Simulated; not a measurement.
W2O: from a trial structure to a relaxed crystal

Method: DFT PBE, scalar-relativistic, plane waves, PAW. Cutoff 420 eV, Γ-centred k mesh, Gaussian smearing, no spin polarisation in the final step.

The start puts W2O on the sites of a reported Th2Ag cell (I4/mcm, No. 140), with O in place of Ag, W in place of Th, at a guessed volume.

```yaml
crystal:
  lattice:
    - [-2.99487, 2.99487, 2.30562]
    - [2.99487, -2.99487, 2.30562]
    - [2.99487, 2.99487, -2.30562]
  atoms:
    - { symbol: W, position: [0.15850, 0.65850, 0.81700] }
    - { symbol: W, position: [0.65850, 0.84150, 0.50000] }
    - { symbol: W, position: [0.84150, 0.34150, 0.18300] }
    - { symbol: W, position: [0.34150, 0.15850, 0.50000] }
    - { symbol: O, position: [0.75000, 0.75000, 0.00000] }
    - { symbol: O, position: [0.25000, 0.25000, 0.00000] }
```

Cell and atoms relax at zero pressure; the relaxation can't lower the symmetry of the start. After a coarse first stage the cell is made exact in the group found at 0.06 Å.

Energies over the elements count from the elements' standard structures at the same level (O₂ as a molecule), with no empirical corrections.

Problem. Describe the relaxed structure.

Solution. It keeps I4/mcm (No. 140), but not the shape of the type it started on. Conventional cell: a = 5.544 Å, c = 4.935 Å. Around W lie 4 O at 2.40 Å, 7 W at 2.63–2.92 Å and 4 W at 3.09 Å; around O lie 8 W at 2.40 Å and 2 O at 2.47 Å.

```xyz
6
Lattice="-2.7719 2.7719 2.4674 2.7719 -2.7719 2.4674 2.7719 2.7719 -2.4674" Properties=species:S:1:pos:R:3 pbc="T T T"
W     3.7032    0.9314    0.0000
W     1.8405    0.9314    2.4674
W    -0.9314    1.8405    2.4674
W     0.9314    1.8405    0.0000
O     0.0000    0.0000    3.7011
O     0.0000    0.0000    1.2337
```

Problem. What are its volume, energy, density and gap?

Solution. The volume per atom is 12.64 Å³. The density is 16.80 g/cm³ and the energy over the elements is 0.27 eV/atom. The gap on the 10×10×10 mesh is 0 eV (a metal).

The final run used a 10×10×10 mesh on its 6-atom cell and 0.10 eV smearing. For metals, differences of a few meV/atom aren't resolved. Spin–orbit coupling is left out. A structure relaxed within its symmetry needn't be a true minimum.

Cost: 3 runs of about 3.8 core-minutes in all, on Intel Xeon Platinum 8259CL (Skylake/Cascade Lake) (shared hosts).